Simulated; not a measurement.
## WS2 with Sb replacing S — gradients around a point defect

Defect: Sb replacing S, cell charge -1, 24 atoms; a supercell of WS2 (space group P6_3/mmc) built from an entry of the Crystallography Open Database (COD), with the ions relaxed around the defect (PBE).

Space group P3m1 (No. 156); a = 6.3600, c = 12.5000 Å, γ = 120.00°.

| site | Wyckoff | site symmetry | x | y | z |
| --- | --- | --- | --- | --- | --- |
| W1 | 1a | 3m. | 0.0000 | 0.0000 | 0.2469 |
| W2 | 3d | .m. | 0.0002 | 0.5001 | 0.2459 |
| W5 | 3d | .m. | 0.1684 | 0.8316 | 0.7574 |
| W8 | 1c | 3m. | 0.6667 | 0.3333 | 0.7560 |
| Sb | 1a | 3m. | 0.0000 | 0.0000 | 0.5967 |
| S10 | 3d | .m. | 0.0010 | 0.5005 | 0.6311 |
| S13 | 3d | .m. | 0.1663 | 0.8337 | 0.1206 |
| S16 | 1c | 3m. | 0.6667 | 0.3333 | 0.1206 |
| S17 | 1a | 3m. | 0.0000 | 0.0000 | 0.8789 |
| S18 | 3d | .m. | 0.9966 | 0.4983 | 0.8825 |
| S21 | 3d | .m. | 0.1673 | 0.8327 | 0.3721 |
| S24 | 1c | 3m. | 0.6667 | 0.3333 | 0.3721 |

One atom of each set is listed.

All values are calculated (DFT, r2SCAN, plane waves and PAW, scalar-relativistic, 500 eV cutoff, Γ-centred 4×4×2 k-points, Fermi–Dirac smearing 0.01 eV, cell charge -1), not measured.

V_zz is the principal component of the electric field gradient with the largest magnitude, η = (V_xx − V_yy)/V_zz and C_Q = eQV_zz/h.

Moments used: Q(121Sb) = -543.0 mb; Q(33S) = -69.40 mb. A dash for C_Q marks nuclei without such a moment.

The last gradient column comes from a run on the pure host: its own cell of 6 atoms at the same lattice, r2SCAN, 12×12×3 k-points, ions relaxed with PBE. Small differences can come from the two k-meshes. The host run has forces up to 0.2 eV/Å, so its positions are off equilibrium and its gradients hang on them.

Task: What gradients do the nuclei at and around the defect feel?

Result: The run is not spin-polarised.

| site | atoms alike | distance (Å) | to the next image (Å) | V_zz (10²¹ V/m²) | η | C_Q (MHz) | V_zz (η) in the pure host |
| --- | --- | --- | --- | --- | --- | --- | --- |
| Sb | 1 | 0.00 | 6.36 | -18.25 | 0.00 | 240 | S -4.63 (0.00) |
| W5 | 3 | 2.73 | 5.24 | -16.02 | 0.01 | – | -17.44 (0.00) |
| S10 | 3 | 3.21 | 3.21 | -4.67 | 0.60 | 7.83 | -4.63 (0.00) |
| S21 | 3 | 3.36 | 5.61 | -4.10 | 0.10 | 6.88 | -4.63 (0.00) |
| S17 | 1 | 3.53 | 7.27 | -4.32 | 0.00 | 7.25 | -4.63 (0.00) |
| W8 | 1 | 4.18 | 4.18 | -14.68 | 0.00 | – | -17.44 (0.00) |
| W1 | 1 | 4.37 | 7.72 | -17.98 | 0.00 | – | -17.44 (0.00) |
| S24 | 1 | 4.62 | 4.62 | -4.74 | 0.00 | 7.96 | -4.63 (0.00) |
| S18 | 3 | 4.78 | 4.78 | -3.48 | 0.15 | 5.83 | -4.63 (0.00) |
| W2 | 3 | 5.42 | 5.42 | -17.55 | 0.00 | – | -17.44 (0.00) |
| S13 | 3 | 6.23 | 6.80 | -4.69 | 0.01 | 7.86 | -4.63 (0.00) |
| S16 | 1 | 6.99 | 6.99 | -4.72 | 0.00 | 7.92 | -4.63 (0.00) |

Against the pure host, among the host's own atoms, the gradient tensor moves most on W5 at 2.73 Å, by 2.85 along its most changed direction (V_zz from -17.44 to -16.02); on S16, the farthest listed (6.99 Å), it moves by 0.09.

The impurity has 3 W at 2.73 Å.

The defect repeats with the cell of 24 atoms, so it feels its images. S10, W8, S24, S18, W2, S13 and S16 lie about as near to a second image as to the first, so V_zz and η there (zeros too) aren't those beside a lone defect. The relaxation keeps the site symmetry 3m of the start, so the impurity can move only along its axis; a start off the site could end lower. A uniform background compensates the cell's charge. Without spin–orbit coupling the gradients at and beside W can be off by some per cent, at some sites by more. At these positions the forces reach 0.4 eV/Å with r2SCAN.

Hardware: 1 thread of Arm Neoverse V2 (aarch64; 8 cores open to the job, memory cap 3.0 GiB, no GPU), a shared host with a load of 0.3 a core. Wall time 2.4 min, CPU time 2.4 min, peak memory 1.6 GiB.
